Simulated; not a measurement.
**ThP (WC type): how the settings move a single-point run**

Aim: see which settings change the result for ThP (WC type), by how much, and at what cost.

Computed with an electronic-structure code (reference: DFT PBE, scalar-relativistic, plane waves, PAW, unless a step's input says otherwise).

2 further runs of the same task are left out: 1 that didn't finish, 1 set aside as unsound or not needed.

### 1 Starting point

It takes space group P-6m2 (No. 187, hexagonal). Conventional cell: a = 3.951 Å, b = 3.951 Å, c = 3.758 Å, α = 90.00°, β = 90.00°, γ = 120.00°. Around Th (site symmetry -6m2) lie 6 P at 2.96 Å. P (site symmetry -6m2) has 6 Th at 2.96 Å as nearest neighbours.

Coordinates:

```
CELL_PARAMETERS angstrom
3.95100 0.00000 0.00000
-1.97550 3.42166 0.00000
0.00000 0.00000 3.75763
ATOMIC_POSITIONS crystal
Th 0.00000 0.00000 0.00000
P 0.66667 0.33333 0.50000
```

### 2 The reference run

Input file input.yaml:

```yaml
crystal:
  lattice:
    - [3.9509970637, 0.0, 0.0]
    - [-1.9754985319, 3.4216638274, 0.0]
    - [0.0, 0.0, 3.757629086]
  atoms:
    - { symbol: Th, position: [0.0, 0.0, 0.0] }
    - { symbol: P, position: [0.6666666667, 0.3333333333, 0.5] }
basis:
  ecutwfc: 420
  ecutrho_ratio: 4
kpoints:
  mp_grid: { grid: [10, 10, 10] }
  band_path:
    path:
      - [[0.0, 0.0, 0.0], [0.5, 0.0, 0.0], [0.33333333, 0.33333333, 0.0], [0.0, 0.0, 0.0], [0.0, 0.0, 0.5], [0.5, 0.0, 0.5], [0.33333333, 0.33333333, 0.5], [0.0, 0.0, 0.5]]
      - [[0.5, 0.0, 0.5], [0.5, 0.0, 0.0]]
      - [[0.33333333, 0.33333333, 0.5], [0.33333333, 0.33333333, 0.0]]
    npoints: 14
hamiltonian:
  xc: pbe
scf:
  occupations: { method: gaussian, width: 0.05 }
  n_extra_bands: 12
output:
  forces: true
  stress: true
  eigenvalues: true
  populations: true
  hubbard: { sites: [{ species: Th, l: f }] }
  dos: { projected: true, de: 0.02, nscf_kmesh: { grid: [15, 15, 15] } }
  bader: true
  write_density: true
  write_potential: true
  elf: true
  volumetric_format: npy
```

The run is started by

```console
$ dft run input.yaml --threads 2 --pin off --max-ram 3072MiB --backend cpu --events-out ev --progress --plain --runs-dir out
```

From the output:

```text
[...]
Basis set: ecut = 420 eV, 997 PW (Γ), exchange–correlation on 54×54×54 points (8 copies of the dense FFT grid, shifted against one another)
[...]
k-points: 84 of 1000 (time reversal used)
[...]
SCF iter   1: F=—  HF=-13991.864715 eV  |F-HF|=—  |Δ(HF+E_count)|=         —  Δρ=6.67e-3  dr2=1.00e-2  ethr=1.77e-3  ⟨swp⟩=6.0  Hψ=9212  notcnv=0  defer=20
preconditioner: auto → none  [metal: Δε(μ)=0.019 eV  Ē_g=12.876 eV  σ=0.050 eV  W_gap=0.21  n_scr=8 (ndim 8)  ℏωp=20.2 eV  f_vac=0.000  D(μ)=2.47/eV (n_scr^D=20)  sad-step TF]
SCF iter   2: F=—  HF=-13991.868272 eV  |F-HF|=—  |Δ(HF+E_count)|=   3.56e-3  Δρ=3.90e-3  dr2=4.04e-3  ethr=5.91e-5  ⟨swp⟩=1.7  Hψ=2723  notcnv=0  defer=220
[...]
SCF iter   5: F=—  HF=-13991.870391 eV  |F-HF|=—  |Δ(HF+E_count)|=   2.03e-6  Δρ=2.78e-5  dr2=5.71e-7  ethr=2.95e-8  ⟨swp⟩=2.1  Hψ=1988  notcnv=0  defer=220
SCF iter   6: F=-13991.870391 eV  HF=-13991.870391 eV  |F-HF|=2.48e-8  |Δ(HF+E_count)|=   1.77e-7  Δρ=7.87e-6  dr2=3.85e-8  ethr=5.88e-10  ⟨swp⟩=14.9  Hψ=12190  notcnv=0
[...]
SCF converged after 6 iterations
Free energy (F): -13991.870391 eV
[...]
E sigma→0 (E₀):  -13991.868836 eV
[...]
Fermi energy:    12.648784 eV
[...]
  P = ⅓ Tr σ = 0.0002 GPa (0.002 kbar)
[...]
```

Run time: 17 s. Hardware: 2 threads of Arm Neoverse V2, shared host; peak memory 0.41 GiB.

### 3 Variant: symmetry.detect false, dr2_threshold 1.0e-11, scf.algorithm density_mixing

Input file input.yaml:

```yaml
crystal:
  lattice:
    - [3.950997063676, 2.886759635505e-11, 0.0]
    - [-1.975498531863, 3.421663827407, 0.0]
    - [0.0, 0.0, 3.757629086]
  atoms:
    - { symbol: Th, position: [-3.700743415525e-17, 0.0, 0.0] }
    - { symbol: P, position: [0.6666666666667, 0.3333333333333, 0.5] }
  symmetry: { detect: false }
basis:
  ecutwfc: 420
  ecutrho_ratio: 4
kpoints:
  mp_grid: { grid: [10, 10, 10] }
hamiltonian:
  xc: pbe
scf:
  occupations: { method: gaussian, width: 0.05 }
  convergence: { dr2_threshold: 1.0e-11 }
  algorithm: density_mixing
output:
  forces: true
  stress: true
```

The run is started by

```console
$ dft run input.yaml --threads 2 --pin off --max-ram 3072MiB --backend cpu --events-out ev --progress --plain --runs-dir out
```

Standard output, cut to the lines that bear on the results:

```text
Warning: RAYON_NUM_THREADS=2 ignored (pool sized by the plan → 2); use --threads N
[...]
Pseudopotentials: kind: paw
Pseudopotential: Th, paw, valence charge 12, recommended cutoff 420 eV (normal), Th.paw
Pseudopotential: P, paw, valence charge 5, recommended cutoff 420 eV (normal), P.paw
Functional definition: PBE
[...]
Crystal: 2 atoms, lattice volume = 50.799 Å³
Basis set: ecut = 420 eV, 997 PW (Γ), exchange–correlation on 54×54×54 points (8 copies of the dense FFT grid, shifted against one another)
Bands: 13, of which v1, the nominal top of the filled ones, is band 9 counted from 1 (8 counted from 0)
Symmetry: 1 space group operations
k-points: 504 of 1000 (time reversal used)
[...]
SCF iter   1: F=—  HF=-13991.865042 eV  |F-HF|=—  |Δ(HF+E_count)|=         —  Δρ=6.60e-3  dr2=9.70e-3  ethr=1.77e-3  ⟨swp⟩=5.7  Hψ=35698  notcnv=0
[...]
SCF iter   9: F=-13991.870391 eV  HF=-13991.870391 eV  |F-HF|=3.64e-12  |Δ(HF+E_count)|=  1.46e-11  Δρ=7.22e-8  dr2=3.48e-12  ethr=1.00e-12  ⟨swp⟩=6.8  Hψ=29995  notcnv=0
[...]
SCF converged after 9 iterations
Free energy (F): -13991.870391 eV
[...]
E sigma→0 (E₀):  -13991.868836 eV
Entropy (-TS):   -0.003110 eV (-1.555 meV/atom)
Fermi energy:    12.648743 eV
[...]
--- Forces (eV/Å), atoms counted from 1 ---
  atom   1  Th    -0.00000051     0.00000042    -0.00000098
  atom   2  P      0.00000066    -0.00000054     0.00000133
[...]
--- Stress (GPa, compression-positive) ---
       -0.035229       0.000003       0.000000
        0.000003      -0.035225      -0.000000
        0.000000      -0.000000       0.070571
  P = ⅓ Tr σ = 0.0000 GPa (0.000 kbar)
```

It took 16 s on 2 threads of Arm Neoverse V2, shared host; peak memory 0.65 GiB.

Same state: the changed use of symmetry, convergence setting and solver leaves the energy within 0.5 meV/atom.

### 4 Changing settings: symmetry.detect false, mixing.algorithm broyden, mixing.beta 0.1, mixing.ndim 8

Input file input.yaml:

```yaml
crystal:
  lattice:
    - [3.950997063676, 2.886759635505e-11, 0.0]
    - [-1.975498531863, 3.421663827407, 0.0]
    - [0.0, 0.0, 3.757629086]
  atoms:
    - { symbol: Th, position: [-3.700743415525e-17, 0.0, 0.0] }
    - { symbol: P, position: [0.6666666666667, 0.3333333333333, 0.5] }
  symmetry: { detect: false }
basis:
  ecutwfc: 420
  ecutrho_ratio: 4
kpoints:
  mp_grid: { grid: [10, 10, 10] }
hamiltonian:
  xc: pbe
scf:
  occupations: { method: gaussian, width: 0.05 }
  mixing: { algorithm: broyden, beta: 0.1, ndim: 8 }
output:
  forces: true
  stress: true
```

The run is started by

```console
$ dft run input.yaml --threads 2 --pin off --max-ram 3072MiB --backend cpu --events-out ev --progress --plain --runs-dir out
```

Standard output, cut to the lines that bear on the results:

```text
Warning: RAYON_NUM_THREADS=2 ignored (pool sized by the plan → 2); use --threads N
[...]
[... 4 set-up lines as earlier in the session ...]
[...]
Crystal: 2 atoms, lattice volume = 50.799 Å³
Basis set: ecut = 420 eV, 997 PW (Γ), exchange–correlation on 54×54×54 points (8 copies of the dense FFT grid, shifted against one another)
Bands: 13, of which v1, the nominal top of the filled ones, is band 9 counted from 1 (8 counted from 0)
[... 1 set-up line as earlier in the session ...]
k-points: 504 of 1000 (time reversal used)
[...]
SCF iter   1: F=—  HF=-13991.865045 eV  |F-HF|=—  |Δ(HF+E_count)|=         —  Δρ=6.60e-3  dr2=9.70e-3  ethr=1.77e-3  ⟨swp⟩=5.7  Hψ=35700  notcnv=0
[...]
SCF iter   9: F=-13991.870391 eV  HF=-13991.870391 eV  |F-HF|=6.29e-9  |Δ(HF+E_count)|=   2.62e-8  Δρ=1.17e-5  dr2=5.15e-8  ethr=5.88e-10  ⟨swp⟩=4.4  Hψ=21744  notcnv=0
[...]
SCF converged after 9 iterations
Stability not checked: this state was not tested for a lower state beside it, because the mixer in use, unlike msr1, does not test its closes by its own steps (another_mixer; see scf.mixing.algorithm and scf.lower_state_search)
Free energy (F): -13991.870391 eV
[...]
E sigma→0 (E₀):  -13991.868836 eV
Entropy (-TS):   -0.003110 eV (-1.555 meV/atom)
Fermi energy:    12.648734 eV
[...]
--- Forces (eV/Å), atoms counted from 1 ---
  atom   1  Th     0.00000071    -0.00000054     0.00000036
  atom   2  P     -0.00000096     0.00000097    -0.00000046
[...]
--- Stress (GPa, compression-positive) ---
       -0.035318      -0.000004       0.000000
       -0.000004      -0.035327       0.000001
        0.000000       0.000001       0.071233
  P = ⅓ Tr σ = 0.0002 GPa (0.002 kbar)
```

Wall time 15 s (2 threads of Arm Neoverse V2, shared host); peak memory 0.65 GiB.

The changed use of symmetry and mixing doesn't alter the result here (within 0.5 meV/atom).

### 5 Changing settings: mp_grid.grid [7, 7, 7]

Input file input.yaml:

```yaml
crystal:
  lattice:
    - [3.950997063676, 2.886759635505e-11, 0.0]
    - [-1.975498531863, 3.421663827407, 0.0]
    - [0.0, 0.0, 3.757629086]
  atoms:
    - { symbol: Th, position: [-3.700743415525e-17, 0.0, 0.0] }
    - { symbol: P, position: [0.6666666666667, 0.3333333333333, 0.5] }
basis:
  ecutwfc: 420
  ecutrho_ratio: 4
kpoints:
  mp_grid: { grid: [7, 7, 7] }
hamiltonian:
  xc: pbe
scf:
  occupations: { method: gaussian, width: 0.05 }
output:
  forces: true
  stress: true
```

The run is started by

```console
$ dft run input.yaml --threads 2 --pin off --max-ram 3072MiB --backend cpu --events-out ev --progress --plain --runs-dir out
```

Standard output, cut to the lines that bear on the results:

```text
Warning: RAYON_NUM_THREADS=2 ignored (pool sized by the plan → 2); use --threads N
[...]
[... 4 set-up lines as earlier in the session ...]
[...]
Crystal: 2 atoms, lattice volume = 50.799 Å³
Basis set: ecut = 420 eV, 997 PW (Γ), exchange–correlation on 54×54×54 points (8 copies of the dense FFT grid, shifted against one another)
Bands: 13, of which v1, the nominal top of the filled ones, is band 9 counted from 1 (8 counted from 0)
Symmetry: 12 space group operations
Space group: P-6m2 (ITA 187), of the structure as read, at distance tolerance 3.7e-5 Å
k-points: 32 of 343 (time reversal used)
[...]
SCF iter   1: F=—  HF=-13991.875417 eV  |F-HF|=—  |Δ(HF+E_count)|=         —  Δρ=6.42e-3  dr2=8.51e-3  ethr=1.77e-3  ⟨swp⟩=5.5  Hψ=2255  notcnv=0
[...]
SCF iter   6: F=-13991.881025 eV  HF=-13991.881025 eV  |F-HF|=1.29e-9  |Δ(HF+E_count)|=   3.62e-7  Δρ=8.96e-6  dr2=3.17e-8  ethr=5.88e-10  ⟨swp⟩=3.9  Hψ=1798  notcnv=0
[...]
SCF converged after 6 iterations
Free energy (F): -13991.881025 eV
[...]
E sigma→0 (E₀):  -13991.879401 eV
Entropy (-TS):   -0.003249 eV (-1.625 meV/atom)
Fermi energy:    12.671874 eV
[...]
--- Forces (eV/Å), atoms counted from 1 ---
  atom   1  Th    -0.00000000     0.00000000     0.00000000
  atom   2  P      0.00000000    -0.00000000     0.00000000
[...]
--- Stress (GPa, compression-positive) ---
        0.013342      -0.000000       0.000000
       -0.000000       0.013342       0.000000
        0.000000       0.000000       0.167586
  P = ⅓ Tr σ = 0.0648 GPa (0.648 kbar)
```

Wall time 1 s (2 threads of Arm Neoverse V2, shared host); peak memory 0.32 GiB.

Changing the k-point mesh moves the energy by -5.3 meV/atom. Sampling errors of the energy have no fixed sign. The variant is not converged in its settings.

### 6 Variant: mp_grid.grid [5, 5, 5]

Input file input.yaml:

```yaml
crystal:
  lattice:
    - [3.950997063676, 2.886759635505e-11, 0.0]
    - [-1.975498531863, 3.421663827407, 0.0]
    - [0.0, 0.0, 3.757629086]
  atoms:
    - { symbol: Th, position: [-3.700743415525e-17, 0.0, 0.0] }
    - { symbol: P, position: [0.6666666666667, 0.3333333333333, 0.5] }
basis:
  ecutwfc: 420
  ecutrho_ratio: 4
kpoints:
  mp_grid: { grid: [5, 5, 5] }
hamiltonian:
  xc: pbe
scf:
  occupations: { method: gaussian, width: 0.05 }
output:
  forces: true
  stress: true
```

The run is started by

```console
$ dft run input.yaml --threads 2 --pin off --max-ram 3072MiB --backend cpu --events-out ev --progress --plain --runs-dir out
```

Standard output, cut to the lines that bear on the results:

```text
Warning: RAYON_NUM_THREADS=2 ignored (pool sized by the plan → 2); use --threads N
[...]
[... 4 set-up lines as earlier in the session ...]
[...]
Crystal: 2 atoms, lattice volume = 50.799 Å³
Basis set: ecut = 420 eV, 997 PW (Γ), exchange–correlation on 54×54×54 points (8 copies of the dense FFT grid, shifted against one another)
Bands: 13, of which v1, the nominal top of the filled ones, is band 9 counted from 1 (8 counted from 0)
[... 2 set-up lines as earlier in the session ...]
k-points: 15 of 125 (time reversal used)
[...]
SCF iter   1: F=—  HF=-13991.842897 eV  |F-HF|=—  |Δ(HF+E_count)|=         —  Δρ=6.63e-3  dr2=1.02e-2  ethr=1.77e-3  ⟨swp⟩=5.5  Hψ=1041  notcnv=0
[...]
SCF iter   6: F=-13991.847833 eV  HF=-13991.847833 eV  |F-HF|=8.43e-9  |Δ(HF+E_count)|=   4.44e-7  Δρ=8.12e-6  dr2=1.60e-8  ethr=5.88e-10  ⟨swp⟩=5.2  Hψ=733  notcnv=0
[...]
SCF converged after 6 iterations
Free energy (F): -13991.847833 eV
[...]
E sigma→0 (E₀):  -13991.846723 eV
Entropy (-TS):   -0.002221 eV (-1.110 meV/atom)
Fermi energy:    12.625344 eV
[...]
--- Forces (eV/Å), atoms counted from 1 ---
  atom   1  Th    -0.00000000     0.00000000     0.00000000
  atom   2  P      0.00000000    -0.00000000     0.00000000
[...]
--- Stress (GPa, compression-positive) ---
       -0.348932      -0.000000       0.000000
       -0.000000      -0.348932       0.000000
        0.000000       0.000000       0.573665
  P = ⅓ Tr σ = -0.0414 GPa (-0.414 kbar)
```

Run time: 0.61 s. Hardware: 2 threads of Arm Neoverse V2, shared host; peak memory 0.29 GiB.

Changing the k-point mesh moves the energy by +11.3 meV/atom. Sampling errors of the energy have no fixed sign. The variant is not converged in its settings.

### 7 Changed: lower_state_search off

Input file input.yaml:

```yaml
crystal:
  lattice:
    - [3.950997063676, 2.886759635505e-11, 0.0]
    - [-1.975498531863, 3.421663827407, 0.0]
    - [0.0, 0.0, 3.757629086]
  atoms:
    - { symbol: Th, position: [-3.700743415525e-17, 0.0, 0.0] }
    - { symbol: P, position: [0.6666666666667, 0.3333333333333, 0.5] }
basis:
  ecutwfc: 420
  ecutrho_ratio: 4
kpoints:
  mp_grid: { grid: [10, 10, 10] }
hamiltonian:
  xc: pbe
scf:
  occupations: { method: gaussian, width: 0.05 }
  lower_state_search: "off"
output:
  forces: true
  stress: true
  write_density: true
  write_potential: true
  elf: true
  volumetric_format: npy
```

The run is started by

```console
$ dft run input.yaml --threads 2 --pin off --max-ram 3072MiB --backend cpu --events-out ev --progress --plain --runs-dir out
```

Standard output, cut to the lines that bear on the results:

```text
Warning: RAYON_NUM_THREADS=2 ignored (pool sized by the plan → 2); use --threads N
[...]
[... 4 set-up lines as earlier in the session ...]
[...]
Crystal: 2 atoms, lattice volume = 50.799 Å³
Basis set: ecut = 420 eV, 997 PW (Γ), exchange–correlation on 54×54×54 points (8 copies of the dense FFT grid, shifted against one another)
Bands: 13, of which v1, the nominal top of the filled ones, is band 9 counted from 1 (8 counted from 0)
[... 2 set-up lines as earlier in the session ...]
k-points: 84 of 1000 (time reversal used)
[...]
SCF iter   1: F=—  HF=-13991.865050 eV  |F-HF|=—  |Δ(HF+E_count)|=         —  Δρ=6.60e-3  dr2=9.70e-3  ethr=1.77e-3  ⟨swp⟩=5.6  Hψ=5978  notcnv=0
[...]
SCF iter   6: F=-13991.870391 eV  HF=-13991.870391 eV  |F-HF|=9.53e-10  |Δ(HF+E_count)|=   3.91e-7  Δρ=9.07e-6  dr2=3.18e-8  ethr=5.88e-10  ⟨swp⟩=10.6  Hψ=9108  notcnv=0
[...]
SCF converged after 6 iterations
Free energy (F): -13991.870391 eV
[...]
E sigma→0 (E₀):  -13991.868836 eV
Entropy (-TS):   -0.003110 eV (-1.555 meV/atom)
Fermi energy:    12.648766 eV
[...]
--- Forces (eV/Å), atoms counted from 1 ---
  atom   1  Th    -0.00000000     0.00000000     0.00000000
  atom   2  P      0.00000000    -0.00000000     0.00000000
[...]
--- Stress (GPa, compression-positive) ---
       -0.034884       0.000000       0.000000
       -0.000000      -0.034884       0.000000
        0.000000       0.000000       0.070300
  P = ⅓ Tr σ = 0.0002 GPa (0.002 kbar)
--- Band table (eV; the first three rows and the last of 84) ---
  k-point 0: bands = ["-26.9165", "-4.5682", "-4.5682", "-4.4825", "1.7800", "10.6026", "10.6026", "11.0290", "11.8877", "13.0489", "14.3485", "14.3485", "14.5974"]
[...]
```

Run time: 3.5 s. Hardware: 2 threads of Arm Neoverse V2, shared host; peak memory 0.38 GiB.

The changed input (search for lower states) leaves the energy the same to the digits printed.

### 8 Side by side

```csv
run,ending,energy change,pressure (GPa),gap (eV),force (eV/Å),cycles,time
reference,converged,0,0.0,0.00,0.00,6,17 s
"1: symmetry.detect false, dr2_threshold 1.0e-11, scf.algorithm density_mixing",converged,0.0 meV/atom,0.0,0.00,0.00,9,16 s
"2: symmetry.detect false, mixing.algorithm broyden, mixing.beta 0.1, mixing.ndim 8",converged,0.0 meV/atom,0.0,0.00,0.00,9,15 s
"3: mp_grid.grid [7, 7, 7]",converged,-5.3 meV/atom,0.1,0.00,0.00,6,1 s
"4: mp_grid.grid [5, 5, 5]",converged,+11.3 meV/atom,0.0,0.00,0.00,6,0.61 s
5: lower_state_search off,converged,0.0 meV/atom,0.0,0.00,0.00,6,3.5 s
```

Times don't compare one to one where runs were asked for different outputs or read a saved state (see the inputs); cycles may leave out searches for a lower state.

Residual by cycle in the longest SCF loop of each run; runs are numbered as in the table. The quantity is the density residual dr2, in eV.

```csv
cycle,reference,run 1,run 2,run 3,run 4,run 5
1,0.01,0.0097,0.0097,0.00851,0.0102,0.0097
2,0.00404,0.0035,0.00812,0.00311,0.00235,0.0035
3,8.6e-5,4.2e-4,4.8e-4,3.2e-4,0.00111,4.2e-4
4,5.0e-6,3.3e-5,1.9e-4,3.1e-5,1.0e-5,3.3e-5
5,5.7e-7,1.2e-6,3.4e-5,1.2e-6,5.5e-7,1.2e-6
6,3.9e-8,3.1e-8,7.9e-6,3.2e-8,1.6e-8,3.2e-8
7,-,1.9e-9,1.2e-6,-,-,-
8,-,5.0e-11,1.8e-7,-,-,-
9,-,3.5e-12,5.1e-8,-,-,-
```

**Reading.** Of the converged runs whose energies compare with the reference's, «mp_grid.grid [5, 5, 5]» moves the energy most (+11.3 meV/atom).
